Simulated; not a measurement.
A 6-atom cell of SiGeO₄ built on tetragonal HfO2 (relaxed group P-4m2) (it has left that coordination), relaxed with r2SCAN. It is tetragonal, P-4m2 (No. 115); a = 2.912 Å, c = 8.039 Å in the conventional setting, 11.36 Å³ an atom. Ge is surrounded by 4 O at 1.75 Å; Si is surrounded by 4 O at 1.66 Å; O is surrounded by 2 Ge at 1.75 Å; O is surrounded by 2 Si at 1.66 Å.

```
Ge Si O
1.0
     2.91220    0.00000    0.00000
     0.00000    2.91220    0.00000
     0.00000    0.00000    8.03925
Ge Si O
1 1 4
Direct
  0.50000 0.50000 0.50000
  0.00000 0.00000 0.00000
  0.50000 0.00000 0.62176
  0.00000 0.50000 0.90190
  0.00000 0.50000 0.37824
  0.50000 0.00000 0.09810
```

3 runs of a plane-wave code on this cell differ in the functional (and in the settings that go with it). Levels are in eV from each run's valence top; v1 is the last filled band, c1 the first empty one.

Run A, mean stress 0.0 GPa (compression positive):
```tsv
point	v5	v3	v1	c1	c2	c3
Γ	-0.98	-0.80	-0.40	5.01	7.24	7.83
X	-2.07	-0.59	-0.42	7.62	9.34	11.03
M	-3.05	-2.26	-0.47	8.49	8.49	10.80
Z	-1.45	-0.76	-0.43	5.34	7.34	7.53
R	-1.83	-0.59	-0.51	7.64	9.46	10.94
A	-2.99	-2.34	-0.49	8.85	8.85	10.33
```

Run B, mean stress -0.2 GPa (compression positive):
```tsv
point	v5	v3	v1	c1	c2	c3
Γ	-0.97	-0.80	-0.40	5.76	8.01	8.61
X	-2.08	-0.59	-0.42	8.40	10.12	11.82
M	-3.06	-2.26	-0.47	9.26	9.26	11.58
Z	-1.45	-0.76	-0.43	6.10	8.11	8.31
R	-1.84	-0.59	-0.51	8.42	10.25	11.73
A	-3.00	-2.34	-0.50	9.62	9.62	11.10
```

Run C, mean stress 0.0 GPa (compression positive):
```tsv
point	v5	v3	v1	c1	c2	c3
Γ	-1.04	-0.78	-0.39	3.77	6.09	6.62
X	-2.05	-0.54	-0.43	6.27	8.21	9.75
M	-3.01	-2.20	-0.43	7.31	7.31	9.44
Z	-1.51	-0.76	-0.41	4.08	6.18	6.36
R	-1.83	-0.57	-0.46	6.29	8.33	9.68
A	-2.95	-2.28	-0.45	7.64	7.64	9.17
```

Question: Match the runs to r2SCAN, HSE06, PBE0.

Answer: A is HSE06, B is PBE0, C is r2SCAN. In order of the gap: r2SCAN 3.77, HSE06 5.01, PBE0 5.76 eV.

No spin polarisation and no zero-point or thermal motion; the cell was built from a prototype and may be hypothetical.

The runs are scalar-relativistic, without spin-orbit coupling.

The program warns that its thresholds are loose for a hybrid's stress.

The meshes of the hybrids are coarse, so their gaps aren't converged to the digits shown.

Wall time of the runs with 6 atoms in the input: PBE band structure, 4 s; r2SCAN single point, 6 s; r2SCAN relaxation, 41 s; PBE0 single point, 41 s; HSE06 single point, 42 s; PBE relaxation, 2.1 min. They ran on 4 threads of Arm Neoverse V1. Launch command: `dft run input.yaml --threads 4 --pin off --max-ram 6451MiB --backend cpu --events-out ev --progress --plain --runs-dir out`. Each time covers all that its run computed. The hosts were shared with other jobs. The program was a development build.
